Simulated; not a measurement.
## Rb₃CrAs₂: competing structures

Theory: DFT PBE, scalar-relativistic, plane waves, PAW. Settings: cutoff 420 eV, Γ-centred meshes spaced at most about 0.3 Å⁻¹, and about 0.25 Å⁻¹ or finer for metals (2π included), Gaussian smearing. Spin is collinear in cells that carry moments; the others ran without spin or lost their moments.

Energies over the elements count from the elements' standard structures at the same level, with no fitted energy shifts.

Temperature and zero-point effects are left out. Larger cells and other orderings weren't all tried, so the list isn't exhaustive. The reference form of As is held partly by dispersion forces, which this level lacks. The magnetic state reached may not be the lowest.

Invented guesses were relaxed alike, and ends that match in structure, energy and magnetic state were merged. ΔE counts from the first row. Coordination counts As atoms around Cr and Rb (those within 1.25 times the shortest such distance or 1.15 times the sum of covalent radii; a plus sign parts nearer from farther groups; the shortest distance is added where it is long for a bond; a slash parts the counts of unlike sites).

```json
{"#": "1", "reached from": "random cell", "type and space group": "P-6m2 (No. 187)", "atoms": "6", "Å³/atom": "42.1", "coordination": "Rb 3/6 from 7.3 Å, Cr 6", "ΔE (meV/atom)": "0", "gap on mesh (eV)": "0.00", "moments": "parallel, 3.2 μB"}
{"#": "2", "reached from": "random cell", "type and space group": "P-6m2 (No. 187)", "atoms": "6", "Å³/atom": "36.9", "coordination": "Rb 3/6 from 7.4 Å, Cr 6", "ΔE (meV/atom)": "166", "gap on mesh (eV)": "0.00", "moments": "none"}
{"#": "3", "reached from": "Hf2SiAs3 type (P-4m2)", "type and space group": "P-4m2 (No. 115)", "atoms": "6", "Å³/atom": "36.3", "coordination": "Rb 4/1+5, Cr 4", "ΔE (meV/atom)": "191", "gap on mesh (eV)": "0.00", "moments": "opposed, unequal moments (Cr +4.0, As -0.4 μB)"}
{"#": "4", "reached from": "Li3MnAs2 type (P-4m2)", "type and space group": "P-4m2 (No. 115)", "atoms": "6", "Å³/atom": "37.4", "coordination": "Rb 4, Cr 4 from 3.1 Å", "ΔE (meV/atom)": "253", "gap on mesh (eV)": "0.00", "moments": "opposed, unequal moments (Cr +4.0, As -0.5 μB)"}
```

The lowest: Space group P-6m2 (No. 187), hexagonal, a = 4.238 Å, c = 16.223 Å. Around Rb on a site of symmetry -6m2 lie 6 Rb at 4.24 Å and 2 Rb at 4.64 Å; around Rb on a site of symmetry 3m lie 3 As at 3.34 Å, 6 Rb at 4.24 Å, 3 Cr at 4.25 Å and 1 Rb at 4.64 Å; Cr has 6 As at 2.72 Å; As is surrounded by 1 As at 2.39 Å, 3 Cr at 2.72 Å and 3 Rb at 3.34 Å. Its energy over the elements is −0.04 eV/atom. A negative formation energy is needed for stability but isn't enough: competing phases decide. An observed structure of this formula, if there is one, may be missing.

Space group P-6m2 (No. 187). a = 4.238 Å, b = 4.238 Å, c = 16.223 Å, α = 90.00°, β = 90.00°, γ = 120.00°
```tsv
atom	site	symmetry	x	y	z
Rb	1e	-6m2	0.6667	0.3333	0.0000
Rb	2i	3m.	0.6667	0.3333	0.7138
Cr	1b	-6m2	0.0000	0.0000	0.5000
As	2h	3m.	0.3333	0.6667	0.4263
```

The second: Space group P-6m2 (No. 187), hexagonal, a = 3.932 Å, c = 16.534 Å. Rb on a site of symmetry -6m2 is surrounded by 6 Rb at 3.93 Å and 2 Rb at 4.58 Å; Rb on a site of symmetry 3m is surrounded by 3 As at 3.34 Å, 6 Rb at 3.93 Å, 3 Cr at 4.33 Å and 1 Rb at 4.58 Å; Cr is surrounded by 6 As at 2.58 Å; As is surrounded by 1 As at 2.47 Å, 3 Cr at 2.58 Å and 3 Rb at 3.34 Å. Counting As atoms around Cr and Rb, the first has Rb 3/6 from 7.3 Å, Cr 6 and the second has Rb 3/6 from 7.4 Å, Cr 6. The first and the second both hold As–As pairs. The first is the arrangement of the second with parallel moments up to 3.2 μB. Cells relaxed within their symmetry can be saddle points. Some candidate types were left out of the draw beforehand, so a known form may be missing.
